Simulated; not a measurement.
**6 guesses for Lu4SiF and where they end**

These are results of DFT PBE, scalar-relativistic, plane waves, PAW, not measurements. All cells share a 420 eV cutoff and Γ-centred k meshes spaced at most about 0.3 Å⁻¹ (about 0.25 or finer for metals, 2π included). No spin polarisation in the final relaxations.

Each guess was relaxed in cell and atoms at zero pressure, within the symmetry of its start. Temperature and zero-point effects are left out. Coordination counts Lu or Si atoms around F (for each partner element, those within 1.25 times its shortest distance or 1.15 times the sum of covalent radii, where it is the nearest in units of that sum or under 1.3; the shortest distance is added where it is long for a bond).

```
guess     made from  start group  V start (Å³/atom)  end group  V end (Å³/atom)  coordination at the end  gap on mesh (eV)  E over the lowest end (meV/atom)
    1  CeScAl4 type        F-43m               21.5      F-43m             25.9          F 12 from 3.5 Å                 0                              1040
    2    KLaF4 type       P4/mmm               18.1     P4/mmm             24.1                      F 8                 0                               371
    3  SrCaSi4 type        P-3m1               23.6      P-3m1             22.9                      F 6                 0                                 0
    4  PrCu4Pd type        P-6m2               20.1      P-6m2             30.5          F 15 from 3.9 Å                 0                              1040
    5   random cell       P4/mmm               21.7     P4/mmm             24.3           F 8 from 2.9 Å                 0                               317
    6   RbFeF4 type       P4/mmm               19.4          ?                ?                        ?                 ?                                 ?
```

Guess 6 as it starts:

Space group P4/mmm (No. 123). a = 4.143 Å, b = 4.143 Å, c = 6.785 Å, α = 90.00°, β = 90.00°, γ = 90.00°
```json
{"atom": "Lu", "site": "2h", "symmetry": "4mm", "x": "0.5000", "y": "0.5000", "z": "0.7959"}
{"atom": "Lu", "site": "2e", "symmetry": "mmm.", "x": "0.5000", "y": "0.0000", "z": "0.5000"}
{"atom": "Si", "site": "1d", "symmetry": "4/mmm", "x": "0.5000", "y": "0.5000", "z": "0.5000"}
{"atom": "F", "site": "1a", "symmetry": "4/mmm", "x": "0.0000", "y": "0.0000", "z": "0.0000"}
```

Task: Fill in the missing row: what does this guess relax into, and where does it rank?

Result: It ends in space group P4/mmm (No. 123), with a = 5.125 Å, c = 8.862 Å, 38.8 Å³/atom and no gap. It lies 1.24 eV/atom over the lowest end, above guess 1 and so the highest of the set. Counting Lu or Si atoms around F, this end has F 8 from 4.0 Å and the lowest (guess 3) has F 6.

```
Lu Si F
1.0
     5.12550    0.00000    0.00000
     0.00000    5.12550    0.00000
     0.00000    0.00000    8.86199
Lu Si F
4 1 1
Direct
  0.50000 0.50000 0.80267
  0.50000 0.50000 0.19733
  0.50000 0.00000 0.50000
  0.00000 0.50000 0.50000
  0.50000 0.50000 0.50000
  0.00000 0.00000 0.00000
```

The zero of energy is the elements' standard structures at the same level (F₂ as a molecule); no fitted shifts are applied.

Task: Is the lowest end bound against the elements?

Result: Yes: its formation energy is −0.80 eV/atom. It lies below the elements, which doesn't yet make it stable against other compounds or structures.

For metals, differences of a few meV/atom aren't resolved. A magnetic state wasn't ruled out in cells without spin, among them P-3m1, P4/mmm at 24.3 Å³/atom, P4/mmm at 24.1 Å³/atom, P-6m2, F-43m and others. Cells relaxed within their symmetry can be saddle points. A lower structure may well exist outside this small set. Some candidate types were left out of the draw beforehand, so a known form may be missing.

Run times: 6 of the runs behind this (PBE cell relaxation; inputs of 6 atoms) needed 82 s to 4.6 min of wall time each (median 2.5 min), on one thread of Intel Xeon 6975P-C (Granite Rapids). Launch command: `dft run input.yaml --threads 1 --pin off --max-ram 2560MiB --backend cpu --events-out ev --progress --plain --runs-dir out`. The hosts were shared, and the program was a development build.
